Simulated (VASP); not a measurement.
# Ir (R-3m) in VASP: a series of runs, part 2 of 2

VASP 6.6.1.

### Step 3. Relaxation of cell and atoms, PBE

This run uses another cell than the first one, of 16.63 Å³/atom, 1.097 times its volume.

INCAR reads:

```
PREC = Accurate
ENCUT = 600
EDIFF = 1E-6
ISMEAR = 0
SIGMA = 0.1
LREAL = F
LASPH = T
NELM = 100
ALGO = Normal
ISIF = 3
LWAVE = F
LCHARG = F
GGA = PE
IBRION = 2
NSW = 90
EDIFFG = -0.04
```

KPOINTS reads:

```
Automatic mesh
0
Gamma
  6 6 6
```

POSCAR reads:

```
Ir
1.0
    1.5885846680      0.9171697856      3.8039672912
   -1.5885846680      0.9171697856      3.8039672912
    0.0000000000     -1.8343395714      3.8039672912
Ir
2
Direct
    0.0577000000      0.0577000000      0.0577000000
    0.9423000000      0.9423000000      0.9423000000
```

Potentials or basis: VASP PAW PBE potentials, release 64 (Ir).

Launch:

```
$ cat potpaw_PBE.64/Ir/POTCAR > POTCAR
$ mpirun -np 1 vasp_std > vasp.out
```

OUTCAR:

```text
PREC = Accurate
   ENCUT = 600
   EDIFF = 1E-6
   ISMEAR = 0
   LREAL = F
   LASPH = T
   NELM = 100
   ISIF = 3
   GGA = PE
   IBRION = 2
   NSW = 90
   EDIFFG = -0.04

 ion  position               nearest neighbor table
   1  0.058  0.058  0.058-   2 1.32   2 3.09   2 3.09   2 3.09
   2  0.942  0.942  0.942-   1 1.32   1 3.09   1 3.09   1 3.09

 -----------------------------------------------------------------------------
|                                                                             |
|           W    W    AA    RRRRR   N    N  II  N    N   GGGG   !!!           |
|           W    W   A  A   R    R  NN   N  II  NN   N  G    G  !!!           |
|           W    W  A    A  R    R  N N  N  II  N N  N  G       !!!           |
|           W WW W  AAAAAA  RRRRR   N  N N  II  N  N N  G  GGG   !            |
|           WW  WW  A    A  R   R   N   NN  II  N   NN  G    G                |
|           W    W  A    A  R    R  N    N  II  N    N   GGGG   !!!           |
|                                                                             |
|     The distance between some ions is very small. Please check the          |
|     nearest-neighbor list in the OUTCAR file.                               |
|     I HOPE YOU KNOW WHAT YOU ARE DOING!                                     |
|                                                                             |
 -----------------------------------------------------------------------------

  LATTYP: Found a trigonal (rhomboedric) cell.
 ALAT       =     4.2231467907
 COS(alpha) =     0.7170052526

  Lattice vectors:

 A1 = (   1.5885846680,   0.9171697856,   3.8039672912)
 A2 = (  -1.5885846680,   0.9171697856,   3.8039672912)
 A3 = (   0.0000000000,  -1.8343395714,   3.8039672912)

Analysis of symmetry for initial positions (statically):
=====================================================================
 Subroutine PRICEL returns:
 Original cell was already a primitive cell.

 Routine SETGRP: Setting up the symmetry group for a
 trigonal (rhombohedral) supercell.

 Subroutine GETGRP returns: Found 12 space group operations
 (whereof 12 operations were pure point group operations)
 out of a pool of 12 trial point group operations.

[... 142 lines left out ...]
   IVDW    =     0    specifies the selected vdW correction
   LEPSILON=     F    determine dielectric tensor
   LRPA    =     F    only Hartree local field effects (RPA)
 conjugate gradient relaxation of ions
 non-spin polarized calculation
 Gauss-broadening in eV      SIGMA  =   0.10
  energy-cutoff  :      600.00
  volume of cell :       33.25
 maximum number of plane-waves:      1125
 NGX is ok and might be reduce to    36
   NGX = 17   NGY = 17   NGZ = 17

--------------------------------------- Ionic step        1  -------------------------------------------

 number of electron      17.9999999 magnetization

 Free energy of the ion-electron system (eV)
  ---------------------------------------------------
  ext. energy  EPLUGINS =         0.00000000
  ---------------------------------------------------
  free energy    TOTEN  =        22.97099505 eV

  energy without entropy =       22.98475023  energy(sigma->0) =       22.97787264

------------------------ aborting loop because EDIFF is reached ----------------------------------------

  FORCE on cell =-STRESS in cart. coord.  units (eV):
  Direction    XX          YY          ZZ          XY          YZ          ZX
  --------------------------------------------------------------------------------------
  -------------------------------------------------------------------------------------
  Total       -1.3255454     -1.3255454    184.4477049      0.0000000     -0.0000000      0.0000000
  in kB      -63.8641386    -63.8641386   8886.6015425      0.0000000     -0.0000002      0.0000000
  external PRESSURE =    2919.6244218 kB  Pullay stress =       0.0000000 kB
[... 1652 lines left out ...]
      2       3.7689      2.00000
      3       4.2957      2.00000
      4       5.2277      2.00000
      5       6.1848      2.00000
      6       6.9311      2.00000
      7       8.5912      2.00000
      8       8.9180      2.00000
      9       9.9469      1.99932
     10      11.3153      0.00000
     11      14.6674      0.00000
     12      15.2064      0.00000
     13      18.7657      0.00000

 [... further k-points ...]

[... ionic steps 4 to 38 ...]

--------------------------------------- Ionic step       39  -------------------------------------------

 number of electron      18.0000000 magnetization

------------------------ aborting loop because EDIFF is reached ----------------------------------------
[... 67 lines left out ...]
--------------------------------------- Ionic step       41  -------------------------------------------

 number of electron      18.0000000 magnetization

 Free energy of the ion-electron system (eV)
  ---------------------------------------------------
  ext. energy  EPLUGINS =         0.00000000
  ---------------------------------------------------
  free energy    TOTEN  =       -17.28047260 eV

  energy without entropy =      -17.26915066  energy(sigma->0) =      -17.27481163

 E-fermi :   8.9845     XC(G=0): -13.5186

 val. band max:        8.9595128780   @ k =  -0.3333  -0.3333   0.1667
 cond. band min:       8.9848568501   @ k =   0.3333   0.1667   0.0000
 fundamental gap:      0.0253439721
 Fermi energy:         8.9845029679
[... 413 lines left out ...]
  FREE ENERGIE OF THE ION-ELECTRON SYSTEM (eV)
  ---------------------------------------------------
  free  energy   TOTEN  =       -17.2804726007 eV

  energy  without entropy=      -17.2691506631  energy(sigma->0) =      -17.27481163

 reached required accuracy - stopping structural energy minimisation
```

OSZICAR:

```text
N       E                     dE             d eps       ncg     rms          rms(c)
DAV:   1     0.204195952894E+03    0.20420E+03   -0.91056E+03   832   0.152E+03
DAV:   2     0.312599793730E+02   -0.17294E+03   -0.16153E+03   847   0.398E+02
DAV:   3     0.221736712267E+02   -0.90863E+01   -0.88254E+01  1007   0.952E+01
[... 476 lines left out ...]
DAV:   1    -0.172807478533E+02   -0.32586E-03   -0.11114E-02   867   0.124E+00    0.108E-01
DAV:   2    -0.172805070480E+02    0.24081E-03   -0.39766E-04   967   0.261E-01    0.412E-02
DAV:   3    -0.172804740680E+02    0.32980E-04   -0.87157E-05  1001   0.105E-01    0.176E-02
DAV:   4    -0.172804727908E+02    0.12772E-05   -0.73194E-06   882   0.323E-02    0.351E-03
DAV:   5    -0.172804726007E+02    0.19012E-06   -0.68682E-07   436   0.948E-03
  41 F= -.17280473E+02 E0= -.17274812E+02  d E =-.508080E-04
```

It took 6.5 min on 1 thread of Intel Xeon 6975P-C (Granite Rapids), shared host; peak memory 0.24 GiB.

Results:

```
Free energy                            : -17.2805 eV
Relaxed volume                         : 15.18 Å³/atom
Relaxed cell                           : a = 5.012 Å, b = 5.012 Å, c = 5.012 Å, α = 31.41°, β = 31.41°, γ = 31.41°
Space group after relaxing (to 0.05 Å) : R-3m (No. 166)
Energy gained by relaxing              : 20125.7 meV/atom
Ionic steps                            : 41
Pressure after relaxing                : -0.1 GPa
Largest force after relaxing           : 0.009 eV/Å
Band gap on the k mesh                 : none (metal or under the smearing width)
```

Forces in eV/Å, atoms in the order of the input:
```
Ir   0.000  0.000 -0.009
Ir   0.000  0.000  0.009
```

The path:
```
step  energy change (eV)  largest force (eV/Å)  pressure (GPa)  volume (Å³)
   1              0.0000              140.8622          291.96        33.25
   3             31.0413                0.7188          -55.35       142.15
   5            -29.5041                1.5401          -46.94        79.94
   7            -29.9734                0.3357          -41.51        79.03
   9            -35.2167                2.5021          -30.03        68.33
  11            -35.5500                1.3746          -26.67        67.25
  13            -35.6692                0.3286          -22.56        66.42
  15            -37.4310                1.0644          -20.71        56.54
  17            -38.5679                2.4799           16.48        43.15
  19            -38.6839                2.0076            2.78        45.63
  21            -38.7596                0.4798           -0.77        45.59
  23            -38.8648                0.0029           -6.43        44.17
  25            -38.9258                0.5862            2.94        40.83
  27            -38.9918                0.1704            2.51        38.41
  29            -39.8720                0.7111           35.59        27.90
  31            -39.8729                1.0254           31.24        28.25
  33            -40.1594                0.8198           -3.47        30.79
  35            -40.2356                0.5512            2.94        30.07
  37            -40.2496                0.1876            0.13        30.33
  39            -40.2514                0.0129            0.39        30.32
  41            -40.2515                0.0093           -0.09        30.37
```

Final structure:
```
Ir
1.0
     1.35689    0.78340    4.76112
    -1.35689    0.78340    4.76112
     0.00000   -1.56680    4.76112
Ir
2
Direct
  0.58922 0.58922 0.58922
  0.41078 0.41078 0.41078
```

Levels at points of the mesh, in eV from the Fermi level:
| k point | band 5 | band 6 | band 7 | band 8 | band 9 | band 10 | band 11 | band 12 | band 13 |
| --- | --- | --- | --- | --- | --- | --- | --- | --- | --- |
| (0.00, 0.00, 0.00) | -3.10 | -3.09 | -3.09 | -0.75 | -0.28 | -0.28 | -0.28 | -0.28 | 6.09 |
| (0.50, 0.00, 0.00) | -1.89 | -1.25 | -1.12 | -0.85 | 1.32 | 1.65 | 2.74 | 3.98 | 6.15 |
| (0.50, 0.50, 0.00) | -3.09 | -2.32 | -1.23 | 0.99 | 1.45 | 1.55 | 3.29 | 3.66 | 6.11 |
| (0.50, 0.50, 0.50) | -3.34 | -2.94 | -2.94 | -2.80 | -1.32 | -1.32 | 1.11 | 1.11 | 12.87 |

Caveat: the k mesh is coarse (spacing up to 0.39 Å⁻¹), so the values aren't converged. The run has no spin-orbit coupling, so splittings on Ir are missing.

### Step 4. Single point, PBE

This run uses another cell than the first one, of 16.63 Å³/atom, 1.097 times its volume.

INCAR reads:

```
SYSTEM = Ir
PREC = Accurate
ENCUT = 520
EDIFF = 1E-7
ISMEAR = 0
SIGMA = 0.1
LREAL = .FALSE.
LASPH = .TRUE.
NELM = 100
ALGO = Normal
ISIF = 2
LWAVE = .FALSE.
LCHARG = .FALSE.
GGA = PE
NBANDS = 16
```

KPOINTS reads:

```
Automatic mesh
0
G
  6 6 6
  0 0 0
```

POSCAR reads:

```
Ir
1.0
    0.0000000000      2.4626725258      3.9084577817
    1.7274522211      0.0000000000      3.9084577817
    1.7274522211      2.4626725258      0.0000000000
Ir
2
Direct
    0.0871000000      0.0871000000      0.9129000000
    0.9129000000      0.9129000000      0.0871000000
```

Launch:

```
$ cat potpaw_PBE.64/Ir/POTCAR > POTCAR
$ mpirun -np 1 vasp_std > vasp.out
```

Run time: 14 s. Hardware: 1 thread of Intel Xeon 6975P-C (Granite Rapids), shared host; peak memory 0.18 GiB.

It converged, with:

| Property | Result |
| --- | --- |
| Free energy | 17.1057 eV |
| Pressure | 250.0 GPa |
| Largest force | 118.235 eV/Å |
| Band gap on the k mesh | none (metal or under the smearing width) |

Forces on the atoms (eV/Å):
```
Ir     0.000    0.000  118.235
Ir     0.000    0.000 -118.235
```

Stress tensor (GPa, compression positive):
```
  1.31   0.00   0.00
  0.00 -10.62   0.00
  0.00   0.00 759.33
```

Levels at points of the mesh, in eV from the Fermi level:
```tsv
k point	band 6	band 7	band 8	band 9	band 10	band 11	band 12	band 13
(0.00, 0.00, 0.00)	-6.77	-5.72	-2.46	-0.28	1.14	2.66	6.72	7.73
(0.50, 0.00, 0.00)	-3.93	-2.92	-2.56	-0.60	0.42	2.21	3.66	4.83
(0.50, 0.50, 0.00)	-6.09	-3.42	-1.82	-1.74	-0.35	3.08	4.24	9.46
(0.50, 0.00, 0.50)	-3.58	-1.66	-0.95	-0.57	0.82	1.04	1.76	7.16
(0.00, 0.50, 0.50)	-3.16	-3.10	-2.09	0.38	1.00	3.50	4.10	4.96
```

Caveat: the k mesh is coarse (spacing up to 0.39 Å⁻¹), so the values aren't converged; the pressure on the cell as given is tens of GPa; forces of over 1 eV/Å show positions far from the minimum, so gaps and moduli don't describe the material at rest. The run has no spin-orbit coupling, so splittings on Ir are missing.

### Step 5. The runs side by side

```tsv
task	cell	cutoff (eV)	gap on the mesh (eV)	pressure (GPa)	largest force (eV/Å)
single point	R-3m, 15.16 Å³/atom	520	none	0.3	0.03
relaxation of cell and atoms	relaxed	600	none	-0.1	0.01
single point	Fmmm, 16.63 Å³/atom	520	none	250.0	118.24
```

Alike in all rows: level PBE; potentials or basis VASP PAW PBE potentials, release 64 (Ir); no spin polarisation; k mesh 6 × 6 × 6; smearing gaussian 0.1 eV; the mesh is coarse, so values aren't converged.

Caveats: all runs use coarse meshes; the pressure on the cell as given is tens of GPa (some runs); forces of over 1 eV/Å show positions far from the minimum, so gaps and moduli don't describe the material at rest (some runs).

Total energies depend on the potentials used, so only differences within one code and one set of settings carry meaning.
